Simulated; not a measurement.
The calculation used an electronic-structure code, DFT PBE, scalar-relativistic, plane waves, PAW. Several structures of Zn2Sb3O2 from a search were relaxed, and the powder pattern of one of them was computed from 10° to 70° in 2θ (λ = 1.5406 Å).

Cu Kα1 powder pattern (kinematic, no thermal factors).
2θ (°) (relative intensity): 12.07 (2), 18.14 (10), 24.27 (22), 29.52 (100), 30.15 (53), 30.47 (79), 31.99 (19), 34.87 (13), 38.57 (46), 42.23 (82), 42.94 (76), 46.31 (3), 47.83 (7), 49.31 (13), 49.73 (2), 52.97 (64), 53.17 (4), 56.46 (8), 61.26 (26), 63.42 (4), 64.46 (1), 65.00 (12), 66.89 (5), 67.24 (3), 69.45 (17), 69.79 (9), 69.96 (27)

Question: Which structure gives it?
A.

```cif
data_structure
_symmetry_space_group_name_H-M 'P-3m1'
_symmetry_Int_Tables_number 164
_cell_length_a 3.3464
_cell_length_b 3.3464
_cell_length_c 14.6576
_cell_angle_alpha 90.000
_cell_angle_beta 90.000
_cell_angle_gamma 120.000
_cell_volume 142.15
loop_
_atom_site_label
_atom_site_type_symbol
_atom_site_symmetry_multiplicity
_atom_site_Wyckoff_symbol
_atom_site_fract_x
_atom_site_fract_y
_atom_site_fract_z
_atom_site_occupancy
Zn1 Zn 2 d 0.33333 0.66667 0.57991 1
Sb1 Sb 2 d 0.66667 0.33333 0.18644 1
Sb2 Sb 1 a 0.00000 0.00000 0.00000 1
O1 O 2 d 0.66667 0.33333 0.58099 1
```

B.

```cif
data_structure
_symmetry_space_group_name_H-M 'P4mm'
_symmetry_Int_Tables_number 99
_cell_length_a 3.0238
_cell_length_b 3.0238
_cell_length_c 14.6557
_cell_angle_alpha 90.000
_cell_angle_beta 90.000
_cell_angle_gamma 90.000
_cell_volume 134.00
loop_
_atom_site_label
_atom_site_type_symbol
_atom_site_symmetry_multiplicity
_atom_site_Wyckoff_symbol
_atom_site_fract_x
_atom_site_fract_y
_atom_site_fract_z
_atom_site_occupancy
Zn1 Zn 1 a 0.00000 0.00000 0.01402 1
Zn2 Zn 1 b 0.50000 0.50000 0.16029 1
Sb1 Sb 1 b 0.50000 0.50000 0.79227 1
Sb2 Sb 1 b 0.50000 0.50000 0.37814 1
Sb3 Sb 1 b 0.50000 0.50000 0.58568 1
O1 O 1 a 0.00000 0.00000 0.15793 1
O2 O 1 b 0.50000 0.50000 0.00766 1
```

C.

```cif
data_structure
_symmetry_space_group_name_H-M 'P3m1'
_symmetry_Int_Tables_number 156
_cell_length_a 3.2724
_cell_length_b 3.2724
_cell_length_c 14.6636
_cell_angle_alpha 90.000
_cell_angle_beta 90.000
_cell_angle_gamma 120.000
_cell_volume 135.99
loop_
_atom_site_label
_atom_site_type_symbol
_atom_site_symmetry_multiplicity
_atom_site_Wyckoff_symbol
_atom_site_fract_x
_atom_site_fract_y
_atom_site_fract_z
_atom_site_occupancy
Zn1 Zn 1 b 0.33333 0.66667 0.39148 1
Zn2 Zn 1 c 0.66667 0.33333 0.57482 1
Sb1 Sb 1 b 0.33333 0.66667 0.77689 1
Sb2 Sb 1 b 0.33333 0.66667 0.20349 1
Sb3 Sb 1 b 0.33333 0.66667 0.99378 1
O1 O 1 c 0.66667 0.33333 0.43870 1
O2 O 1 b 0.33333 0.66667 0.62084 1
```

Answer: B. Its strongest line, at 2θ = 29.52°, has d = λ/(2 sin θ) = 3.024 Å and is the (1 0 0) reflection of the conventional P4mm cell with a = 3.024 Å, c = 14.656 Å. The others have their strongest lines at 31.4° (P-3m1); 31.5° (P3m1). In energy it lies 74 meV/atom above the lowest of those shown.

These are computed cells and needn't be stable.

Timing: 3 of the runs behind this (PBE cell relaxation; inputs of 7 atoms) took 4.1 to 12 min of wall time each, on one thread of Arm Neoverse V2. Launch command: `dft run input.yaml --threads 1 --pin off --max-ram 2560MiB --backend cpu --events-out ev --progress --plain --runs-dir out`. The hosts were shared, and the program was a development build.
